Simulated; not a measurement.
# Gd2TeO2 in the La2O2Te-type structure

**The experiment.** The Crystallography Open Database holds a cell as deposited of tetragonal Gd2TeO2 (space group I4/mmm), temperature not stated (1999): a, c = 3.962, 12.532 Å, 19.67 Å³/atom.

Level of theory: DFT, r²SCAN, scalar-relativistic, collinear spin; plane waves to 500 eV with PAW datasets, Γ-centred 8×8×8 mesh, 0.05 eV Gaussian smearing. The datasets are the program's generated set soft_2.

```yaml
crystal:
  lattice:
    - [-1.98189, 1.98189, 6.30609]
    - [1.98189, -1.98189, 6.30609]
    - [1.98189, 1.98189, -6.30609]
  atoms:
    - { symbol: Gd, position: [0.33872, 0.33872, 0.00000] }
    - { symbol: Gd, position: [0.66128, 0.66128, 0.00000] }
    - { symbol: O, position: [0.75000, 0.25000, 0.50000] }
    - { symbol: O, position: [0.25000, 0.75000, 0.50000] }
    - { symbol: Te, position: [0.00000, 0.00000, 0.00000] }
```

The start was a prototype's sites filled with these elements; the Crystallography Open Database holds the compound in this structure.

Magnetic state: antiferromagnetic, site spin moments Gd 6.85, -6.85 μB.

The cell above was scaled in volume, and shape and atoms were relaxed at each volume within its symmetry. Energies are counted from the cell above.

Cell and atoms are those of this level's equilibrium.

| V (Å³/atom) | ΔE (meV/atom) | P from the stress (GPa) |
| --- | --- | --- |
| 19.023 | 8.56 | 3.59 |
| 19.419 | 2.04 | 1.69 |
| 19.816 | 0.00 | -0.02 |
| 20.212 | 1.98 | -1.57 |
| 20.608 | 7.59 | -2.96 |
| 21.203 | 22.02 | -4.79 |

**Question.** Do the energies and the pressures agree? Compare −ΔE/ΔV between neighbouring points (1 meV/Å³ = 0.1602 GPa) with the mean of their pressures.

**Answer.** 
```csv
interval (Å³/atom),−ΔE/ΔV (GPa),mean P (GPa)
19.02 to 19.42,2.6,2.6
19.42 to 19.82,0.8,0.8
19.82 to 20.21,-0.8,-0.8
20.21 to 20.61,-2.3,-2.3
20.61 to 21.20,-3.9,-3.9
```
They differ by 0.02 GPa at most.

**Question.** What do the two routes give for V0, B0 and B0′?

**Answer.** A third-order Birch–Murnaghan fit of the energies: V0 = 19.81 Å³/atom, B0 = 81 GPa, B0′ = 4.2. A polynomial of P in ln V, with B = −dP/d ln V at P = 0: V0 = 19.81 Å³/atom, B0 = 81 GPa, B0′ = 4.2.

B0·V0 = 81.3 GPa × 19.81 Å³ = 10.06 eV/atom sets the scale: near the minimum ΔE ≈ ½ B0 V0 x², with x = V/V0 − 1, and a pressure of 0.8 GPa squeezes the volume by about 1 %. At the ends of the curve: x = −4.0 % predicts 8.0 meV/atom and the run gives 8.6; x = +7.0 % predicts 24.8 meV/atom and the run gives 22.0. The curve is steeper than the parabola on the compressed side and flatter on the expanded side: the bulk modulus rises with pressure.

**Against experiment.** r²SCAN gives 3.964, 12.612 Å and 19.82 Å³/atom, +0.7 % in volume (+0.2 % in length) from the database's cell. The static lattice lacks zero-point motion and thermal expansion, roughly 0.8 to 1.9 % in volume at 300 K (room temperature assumed) by Grüneisen's rule, γ·3k_BT/(B0·V0) with γ of 1 to 2.5, so this level's own overestimate is larger than the figure, nearer 1.5 to 2.7 %.

 Spin–orbit coupling, which matters for such heavy elements, is left out. The run wasn't fully tested for a lower electronic state. Site moments are of spin, integrated over atomic spheres.

Cost: 6 of the runs behind this (inputs of 5 atoms) took 2.6 to 3.2 min of wall time each (median 2.7 min), on 4 threads of Arm Neoverse V2. Launch command: `dft run input.yaml --threads 4 --pin off --max-ram 8192MiB --backend cpu --events-out ev --progress --plain --runs-dir out`. The hosts were shared, so the times are rough. The program was a development build.
